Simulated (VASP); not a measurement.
# Au (P4/mmm) in VASP: electric field gradients with PBE

Aim: the electric field gradients of Au with PBE.

All numbers are computed with VASP 6.6.1; they aren't measurements. Logs are shortened: lines on timing, memory, paths and dates and some standing lists are left out, and cuts for length are marked.

### Step 1. The cell of the first run

Symmetry: P4/mmm, No. 123, tetragonal system. Conventional cell: a = 2.769 Å, b = 2.769 Å, c = 2.707 Å, α = 90.00°, β = 90.00°, γ = 90.00°. Au (site symmetry 4/mmm) is surrounded by 6 Au at 2.71 to 2.77 Å.

This isn't the form of Au at room conditions, which is fcc.

### Step 2. Electric field gradients, PBE (z stretched by -1.5 % at fixed volume, crystal datasets)

INCAR

```
SYSTEM = Au
ALGO = Normal ; EDIFF = 1E-8
ENCUT = 520 ; GGA = PE
ISIF = 2 ; ISMEAR = -1
LASPH = .TRUE. ; LCHARG = .FALSE.
LEFG = .TRUE. ; LREAL = .FALSE.
LWAVE = .FALSE. ; NBANDS = 12
NELM = 60 ; PREC = Accurate
SIGMA = 0.08
```

KPOINTS

```
k-points
0
G
  12 12 12
  0 0 0
```

POSCAR

```
Au
1.0
    2.7686802501      0.0000000000      0.0000000000
    0.0000000000      2.7686802501      0.0000000000
    0.0000000000      0.0000000000      2.7066191393
Au
1
Direct
    0.0000000000      0.0000000000      0.0000000000
```

Potentials or basis: VASP PAW PBE potentials, release 64 (Au).

On the command line:

```console
> cat potpaw_PBE.64/Au/POTCAR > POTCAR
> mpirun -np 1 vasp_std > vasp.out
```

OUTCAR:

```text
SYSTEM = Au
   EDIFF = 1E-8
   ENCUT = 520
   GGA = PE
   ISIF = 2
   ISMEAR = -1
   LASPH = .TRUE.
   LREAL = .FALSE.
   NELM = 60
   PREC = Accurate

 ion  position               nearest neighbor table
   1  0.000  0.000  0.000-

  LATTYP: Found a simple tetragonal cell.
 ALAT       =     2.7686802501
 C/A-ratio  =     0.9775845872

  Lattice vectors:

 A1 = (   2.7686802501,   0.0000000000,   0.0000000000)
 A2 = (   0.0000000000,   2.7686802501,   0.0000000000)
 A3 = (   0.0000000000,   0.0000000000,   2.7066191393)

Analysis of symmetry for initial positions (statically):
=====================================================================
 Subroutine PRICEL returns:
 Original cell was already a primitive cell.

 Routine SETGRP: Setting up the symmetry group for a
 simple tetragonal supercell.

 Subroutine GETGRP returns: Found 16 space group operations
 (whereof 16 operations were pure point group operations)
 out of a pool of 16 trial point group operations.

The static configuration has the point symmetry D_4h.

Analysis of symmetry for dynamics (positions and initial velocities):
=====================================================================
 Subroutine PRICEL returns:
 Original cell was already a primitive cell.

 Routine SETGRP: Setting up the symmetry group for a
 simple tetragonal supercell.

 Subroutine GETGRP returns: Found 16 space group operations
 (whereof 16 operations were pure point group operations)
 out of a pool of 16 trial point group operations.

The dynamic configuration has the point symmetry D_4h.

 Subroutine INISYM returns: Found 16 space group operations
 (whereof 16 operations are pure point group operations),
 and found     1 'primitive' translations

----------------------------------------------------------------------------------------

                                     Primitive cell

  volume of cell :      20.7478

  direct lattice vectors                    reciprocal lattice vectors
     2.768680250  0.000000000  0.000000000     0.361182914  0.000000000  0.000000000
     0.000000000  2.768680250  0.000000000     0.000000000  0.361182914  0.000000000
     0.000000000  0.000000000  2.706619139     0.000000000  0.000000000  0.369464616

  length of vectors
     2.768680250  2.768680250  2.706619139     0.361182914  0.361182914  0.369464616

  position of ions in fractional coordinates (direct lattice)
     0.000000000  0.000000000  0.000000000

  ion indices of the primitive-cell ions
   primitive index   ion index
                 1           1

----------------------------------------------------------------------------------------

 KPOINTS: k-points

Automatic generation of k-mesh.
 Grid dimensions read from file:
 generate k-points for:   12   12   12

 Generating k-lattice:

  Cartesian coordinates                     Fractional coordinates (reciprocal lattice)
     0.030098576  0.000000000  0.000000000     0.083333333  0.000000000  0.000000000
     0.000000000  0.030098576  0.000000000     0.000000000  0.083333333  0.000000000
     0.000000000  0.000000000  0.030788718     0.000000000  0.000000000  0.083333333

  Length of vectors
     0.030098576  0.030098576  0.030788718

  Shift w.r.t. Gamma in fractional coordinates (k-lattice)
     0.000000000  0.000000000  0.000000000

 Subroutine IBZKPT returns following result:
 ===========================================

 Found    196 irreducible k-points:

 Following reciprocal coordinates:
            Coordinates               Weight
  0.000000  0.000000  0.000000      1.000000
  0.083333  0.000000  0.000000      4.000000
  0.166667  0.000000  0.000000      4.000000
  0.250000  0.000000  0.000000      4.000000
  0.333333  0.000000  0.000000      4.000000
  0.416667  0.000000  0.000000      4.000000
[... 16 lines left out ...]
  0.333333  0.333333  0.000000      4.000000
  0.416667  0.333333  0.000000      8.000000
 [... further k-points ...]
   k-points           NKPTS =    196   k-points in BZ     NKDIM =    196   number of bands    NBANDS=     12
   number of dos      NEDOS =    301   number of ions     NIONS =      1
   total plane-waves  NPLWV =  11520
   dimension x,y,z NGX =    24 NGY =   24 NGZ =   20
   dimension x,y,z NGXF=    48 NGYF=   48 NGZF=   40
   ions per type =               1
   NGX,Y,Z   is equivalent  to a cutoff of  14.41, 14.41, 12.28 a.u.
   NGXF,Y,Z  is equivalent  to a cutoff of  28.82, 28.82, 24.57 a.u.
 SYSTEM =  Au
   PREC   = accura    normal or accurate (medium, high low for compatibility)
   ISTART =      0    job   : 0-new  1-cont  2-samecut
   ICHARG =      2    charge: 1-file 2-atom 10-const
   ISPIN  =      1    spin polarized calculation?
   LNONCOLLINEAR =      F non collinear calculations
   LSORBIT =      F    spin-orbit coupling
   LASPH  =      T    aspherical Exc in radial PAW
   ENCUT  =  520.0 eV  38.22 Ry    6.18 a.u.   5.15  5.15  5.03*2*pi/ulx,y,z
   NELM   =     60;   NELMIN=  2; NELMDL= -5     # of ELM steps
   EDIFF  = 0.1E-07   stopping-criterion for ELM
   LREAL  =      F    real-space projection
   EDIFFG = 0.1E-06   stopping-criterion for IOM
   NSW    =      0    number of steps for IOM
   IBRION =     -1    ionic relax: 0-MD 1-quasi-New 2-CG
   NFREE  =      0    steps in history (QN), initial steepest desc. (CG)
   ISIF   =      2    stress and relaxation
   ISYM   =      2    0-nonsym 1-usesym 2-fastsym
   POTIM  = 0.5000    time-step for ionic-motion
   TEBEG  =    0.0;   TEEND  =   0.0 temperature during run
   PSTRESS=    0.0 pullay stress
   NELECT =      11.0000    total number of electrons
   NUPDOWN=      -1.0000    fix difference up-down
   EMIN   =  10.00;   EMAX   =-10.00  energy-range for DOS
   EFERMI =   0.00;   METHOD = LEGACY
   ISMEAR =    -1;   SIGMA  =   0.08  broadening in eV -4-tet -1-fermi 0-gaus
   EFERMI_NEDOS =   21; number of points for ismear=-14 and -15
   IALGO  =     38    algorithm
   IMIX   =      4    mixing-type and parameters
     AMIX     =   0.40;   BMIX     =  1.00
     AMIX_MAG =   1.60;   BMIX_MAG =  1.00
  volume/ion in A,a.u.               =      20.75       140.01
  Fermi-wavevector in a.u.,A,eV,Ry     =   1.324997  2.503881 23.886611  1.755616
  Thomas-Fermi vector in A             =   2.454490
   LORBIT       =      0    0 simple, 1 ext, 2 COOP (PROOUT), +10 PAW based schemes
   GGA     = PE    functional components
   LHFCALC =     F    Hartree Fock is set to
   AEXX    =    0.0000 exact exchange contribution
   IVDW    =     0    specifies the selected vdW correction
   LEPSILON=     F    determine dielectric tensor
   LRPA    =     F    only Hartree local field effects (RPA)
 non-spin polarized calculation
  energy-cutoff  :      520.00
  volume of cell :       20.75
 maximum number of plane-waves:       574
 NGX is ok and might be reduce to    24
   NGX = 11   NGY = 11   NGZ = 11

 number of electron      10.9999998 magnetization

 Free energy of the ion-electron system (eV)
  ---------------------------------------------------
  ext. energy  EPLUGINS =         0.00000000
  ---------------------------------------------------
  free energy    TOTEN  =        -3.01906336 eV

  energy without entropy =       -3.01227567  energy(sigma->0) =       -3.01566952

 E-fermi :   6.2873     XC(G=0): -11.4280

 val. band max:        6.2693436694   @ k =   0.5000   0.0000   0.0833
 cond. band min:       6.3027377822   @ k =   0.4167   0.1667   0.1667
 fundamental gap:      0.0333941128
 Fermi energy:         6.2872566976

 k-point     1 :       0.0000    0.0000    0.0000
  band No.  band energies     occupation
      1      -1.4774      2.00000
      2       0.5964      2.00000
      3       0.7427      2.00000
      4       4.7697      2.00000
      5       4.8716      2.00000
      6       4.8716      2.00000
      7      19.8259      0.00000
      8      19.8259      0.00000
      9      20.7246      0.00000
     10      24.8834      0.00000
     11      27.1402      0.00000
     12      27.6448      0.00000

 k-point     2 :       0.0833    0.0000    0.0000
  band No.  band energies     occupation
      1      -1.3180      2.00000
      2       0.6383      2.00000
      3       0.8547      2.00000
      4       4.6641      2.00000
      5       4.7711      2.00000
      6       4.8798      2.00000
      7      18.5477      0.00000
      8      20.0935      0.00000
      9      20.9903      0.00000
     10      25.5787      0.00000
     11      26.9973      0.00000
     12      28.0085      0.00000

 k-point     3 :       0.1667    0.0000    0.0000
  band No.  band energies     occupation
      1      -0.8959      2.00000
      2       0.7194      2.00000
      3       1.2612      2.00000
      4       4.3877      2.00000
      5       4.5075      2.00000
      6       4.9021      2.00000
      7      16.2172      0.00000
      8      20.8423      0.00000
      9      21.7358      0.00000
     10      25.5319      0.00000
     11      26.2754      0.00000
     12      30.4738      0.00000
[... 286 lines left out ...]
 k-point    23 :       0.3333    0.3333    0.0000
  band No.  band energies     occupation
      1       0.8703      2.00000
      2       1.5929      2.00000
      3       3.7302      2.00000
      4       3.9772      2.00000
      5       4.0417      2.00000
      6       5.1360      2.00000
      7      12.8760      0.00000
      8      15.1245      0.00000
      9      21.3432      0.00000
     10      26.4695      0.00000
     11      27.7869      0.00000
     12      28.7170      0.00000

 k-point    24 :       0.4167    0.3333    0.0000
  band No.  band energies     occupation
      1       0.9961      2.00000
      2       1.3416      2.00000
      3       3.7997      2.00000
      4       4.0494      2.00000
      5       4.1230      2.00000
      6       6.7414      0.00683
      7      11.0473      0.00000
      8      15.5701      0.00000
      9      19.7952      0.00000
     10      26.1657      0.00000
     11      28.4584      0.00000
     12      28.9828      0.00000

 [... further k-points ...]
[... 5 lines left out ...]
  --------------------------------------------------------------------------------------
  -------------------------------------------------------------------------------------
  Total       -0.2267715     -0.2267715      0.4580188      0.0000000     -0.0000000      0.0000000
  in kB      -17.5116168    -17.5116168     35.3688628      0.0000000     -0.0000000      0.0000000
  external PRESSURE =       0.1152097 kB  Pullay stress =       0.0000000 kB

 VOLUME and BASIS-vectors are now :
 -----------------------------------------------------------------------------
  energy-cutoff  :      520.00
  volume of cell :       20.75
      direct lattice vectors                 reciprocal lattice vectors
     2.768680250  0.000000000  0.000000000     0.361182914  0.000000000  0.000000000
     0.000000000  2.768680250  0.000000000     0.000000000  0.361182914  0.000000000
     0.000000000  0.000000000  2.706619139     0.000000000  0.000000000  0.369464616

 POSITION                                       TOTAL-FORCE (eV/Angst)
 -----------------------------------------------------------------------------------
      0.00000      0.00000      0.00000         0.000000      0.000000      0.000000
 -----------------------------------------------------------------------------------
    total drift:                                0.000000     -0.000000     -0.000000

  FREE ENERGIE OF THE ION-ELECTRON SYSTEM (eV)
  ---------------------------------------------------
  free  energy   TOTEN  =        -3.0190633633 eV

  energy  without entropy=       -3.0122756721  energy(sigma->0) =       -3.01566952

 Electric field gradients (V/A^2)
---------------------------------------------------------------------
 ion       V_xx      V_yy      V_zz      V_xy      V_xz      V_yz
---------------------------------------------------------------------
   1      13.417    13.417   -26.834     0.000    -0.000     0.000
---------------------------------------------------------------------

 Electric field gradients after diagonalization (V/A^2)
 (convention: |V_zz| > |V_xx| > |V_yy|)
----------------------------------------------------------------------
 ion       V_xx      V_yy      V_zz     asymmetry (V_yy - V_xx)/ V_zz
----------------------------------------------------------------------
   1      13.417    13.417   -26.834       0.000
----------------------------------------------------------------------

           NMR quadrupolar parameters

 Cq : quadrupolar parameter    Cq=e*Q*V_zz/h
 eta: asymmetry parameters     (V_yy - V_xx)/ V_zz
 Q  : nuclear electric quadrupole moment in mb (millibarn)
----------------------------------------------------------------------
 ion       Cq(MHz)       eta       Q (mb)
----------------------------------------------------------------------
   1      -0.065       0.000       1.000
----------------------------------------------------------------------
```

Wall time 20 s (1 thread of AMD EPYC 9R45 (Zen 5), shared host); peak memory 0.13 GiB.

What came out:

```
Free energy            : -3.0191 eV
Pressure               : 0.0 GPa
Band gap on the k mesh : none (metal or under the smearing width)
```

Electric field gradients, principal values (V/Å²):
```tsv
atom	Vxx	Vyy	Vzz
1 Au	13.417	13.417	-26.834
```

Spin-orbit coupling is left out, which matters for the levels of Au.
